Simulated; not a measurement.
# Structure search for Ba4Er

Theory: DFT PBE, scalar-relativistic, plane waves, PAW, and for the lanthanide a 4f-in-core norm-conserving potential. Settings: cutoff 770 eV, Γ-centred meshes spaced at most about 0.3 Å⁻¹, and about 0.25 Å⁻¹ or finer for metals (2π included), Gaussian smearing. No spin polarisation.

Energies over the elements count from the elements' standard structures at the same level, with no fitted energy shifts.

All energies are static (0 K, no zero-point motion). Larger cells and other orderings weren't all tried, so the list isn't exhaustive.

Invented guesses were relaxed alike, and ends that match in structure were merged. ΔE counts from the first row. Coordination counts all near atoms (those within 1.25 times the shortest distance at each site; a plus sign parts nearer from farther groups; a slash parts the counts of unlike sites). The ends were matched against large subsets of the Crystallography Open Database and the Materials Project, so a missing match doesn't prove that a structure is unreported.

```tsv
#	reached from	type and space group	atoms	Å³/atom	coordination	ΔE (meV/atom)	gap on mesh (eV)	in databases
1	a relaxed cell, shaken at random and relaxed again	I4/m (No. 87)	5	54.0	Ba 2+10, Er 8+2	0	0.00	no match
2	random cell	I4/mmm (No. 139)	5	56.9	Ba 2+8, Er 8+2	132	0.00	no match
3	random cell	R3m (No. 160)	5	56.9	Ba 1+9/10, Er 4+6	188	0.00	no match
4	random cell	P4/mmm (No. 123)	5	61.4	Ba 8, Er 10	263	0.00	no match
5	random cell	Pm-3m (No. 221)	5	61.6	Ba 2/12+8, Er 6	298	0.00	no match
6	GeF4 type (I-43m), changed on relaxing	Im-3m (No. 229)	5	64.3	Ba 2+6, Er 8	313	0.00	no match
```

The lowest: Space group I4/m (No. 87), tetragonal, a = 10.951 Å, c = 4.502 Å. Around Ba lie 2 Er at 3.88 Å and 10 Ba at 4.31–4.50 Å; Er has 8 Ba at 3.88 Å and 2 Er at 4.50 Å. Its energy over the elements is +0.16 eV/atom. It can't be a ground state, since the elements alone are lower. An observed structure of this formula, if there is one, may be missing.

```
Ba Er
1.0
    -5.47528    5.47528    2.25098
     5.47528   -5.47528    2.25098
     5.47528    5.47528   -2.25098
Ba Er
4 1
Direct
  0.27571 0.91584 0.19155
  0.72429 0.08416 0.80845
  0.91584 0.72429 0.64013
  0.08416 0.27571 0.35987
  0.50000 0.50000 0.00000
```

The second: Space group I4/mmm (No. 139), tetragonal, a = 11.302 Å, c = 4.452 Å. Ba has 2 Er at 3.79 Å and 8 Ba at 4.28–4.45 Å; Er has 8 Ba at 3.79 Å and 2 Er at 4.45 Å. Counting all near atoms, the first has Ba 2+10, Er 8+2 and the second has Ba 2+8, Er 8+2. Cells relaxed within their symmetry can be saddle points.

```xyz
5
Lattice="-5.6508 5.6508 2.2262 5.6508 -5.6508 2.2262 5.6508 5.6508 -2.2262" Properties=species:S:1:pos:R:3 pbc="T T T"
Ba    8.2374    0.0000    0.0000
Ba    3.0643    0.0000    0.0000
Ba    0.0000    8.2374    0.0000
Ba    0.0000    3.0643    0.0000
Er    0.0000    0.0000    2.2262
```

Some structure types and database cells were kept out of the candidates from the start, so a known form may be missing.

The lanthanide is trivalent by construction, without f bands, f moments or other valences. The reference runs of the other elements, and any phases without the lanthanide, used 420 eV, which shifts energies against them by under 10 meV/atom. The lanthanide's reference is the lowest of its hcp, dhcp and fcc cells.
